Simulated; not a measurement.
# MnSi4: competing structures

Theory: DFT PBE, scalar-relativistic, plane waves, PAW. Settings: cutoff 420 eV, Γ-centred meshes spaced at most about 0.3 Å⁻¹, and about 0.25 Å⁻¹ or finer for metals (2π included), Gaussian smearing. Spin is collinear.

The zero of energy is the elements' standard structures at the same level; no fitted shifts are applied.

All energies are static (0 K, no zero-point motion). Larger cells and other orderings weren't all tried, so the list isn't exhaustive. The k mesh leaves some 4 meV/atom of noise in the energy of each metallic cell. Another magnetic order may lie lower.

Invented guesses were relaxed alike, and ends that match in structure, energy and magnetic state were merged. ΔE counts from the first row. Coordination counts Si atoms around Mn (those within 1.25 times the shortest such distance or 1.15 times the sum of covalent radii). The ends were matched against large subsets of the Crystallography Open Database and the Materials Project, so a missing match doesn't prove that a structure is unreported.

| # | reached from | type and space group | atoms | Å³/atom | coordination | ΔE (meV/atom) | gap on mesh (eV) | moments | in databases |
| --- | --- | --- | --- | --- | --- | --- | --- | --- | --- |
| 1 | random cell | Im-3m (No. 229) | 5 | 14.9 | Mn 8 | 0 | 0.00 | parallel, 1.1 μB | no match |
| 2 | random cell | P6/mmm (No. 191) | 5 | 14.8 | Mn 2 | 349 | 0.00 | parallel, 2.5 μB | no match |
| 3 | NbF4 type (I4/mmm) | I4/mmm (No. 139) | 5 | 15.4 | Mn 6 | 354 | 0.00 | parallel, 0.8 μB | no match |
| 4 | random cell | P6/mmm (No. 191) | 5 | 20.7 | Mn 2 | 797 | 0.00 | parallel, 3.5 μB | no match |

The lowest: Space group Im-3m (No. 229), cubic, a = 5.299 Å. Mn is surrounded by 8 Si at 2.29 Å; Si is surrounded by 2 Mn at 2.29 Å and 6 Si at 2.65 Å. Its energy over the elements is +0.11 eV/atom. A positive value: parting into the elements would lower its energy. An observed structure of this formula, if there is one, may be missing.

```
Mn Si
1.0
    -2.64939    2.64939    2.64939
     2.64939   -2.64939    2.64939
     2.64939    2.64939   -2.64939
Mn Si
1 4
Cartesian
  0.0000 0.0000 0.0000
  1.3247 1.3247 1.3247
  1.3247 1.3247 -1.3247
  1.3247 -1.3247 1.3247
  -1.3247 1.3247 1.3247
```

The second: Space group P6/mmm (No. 191), hexagonal, a = 2.626 Å, c = 12.413 Å. Mn is surrounded by 2 Si at 2.43 Å and 6 Mn at 2.63 Å; around Si on its first site lie 8 Si at 2.48–2.63 Å; Si on its second site has 1 Mn at 2.43 Å and 7 Si at 2.54–2.63 Å. Counting Si atoms around Mn, the first has Mn 8 and the second has Mn 2. The second holds Si–Si nets (shortest 2.48 Å); in the first the shortest Si–Si distance is 2.65 Å, near bonding range too. Cells relaxed within their symmetry can be saddle points. Some types were kept out of the candidates beforehand, so the set may lack a known form.

The body-centred cubic form is clearly the best of the four, but it is not a viable ground state at this composition. Its Si atoms form a simple cubic framework with Mn in some of the cubes, which gives short Mn–Si contacts at the price of the directional tetrahedral bonding that stabilises elemental silicon. The Si–Si contacts of 2.65 Å are stretched and weak, so Mn d–Si p bonding probably provides much of the cohesion.

Mn–Si coordination alone does not set the order: the second and third rows are practically degenerate despite having two and six Si neighbours. It tracks the moments better. Both forms with two Si neighbours carry the larger moments, as expected when weaker d–p hybridisation leaves narrower d bands, although the third row, not the eightfold first, has the smallest.

Because known, less silicon-rich manganese silicides form exothermically, decomposition into such a silicide and silicon should be even more favourable than the +0.11 eV/atom relative to the elements suggests.
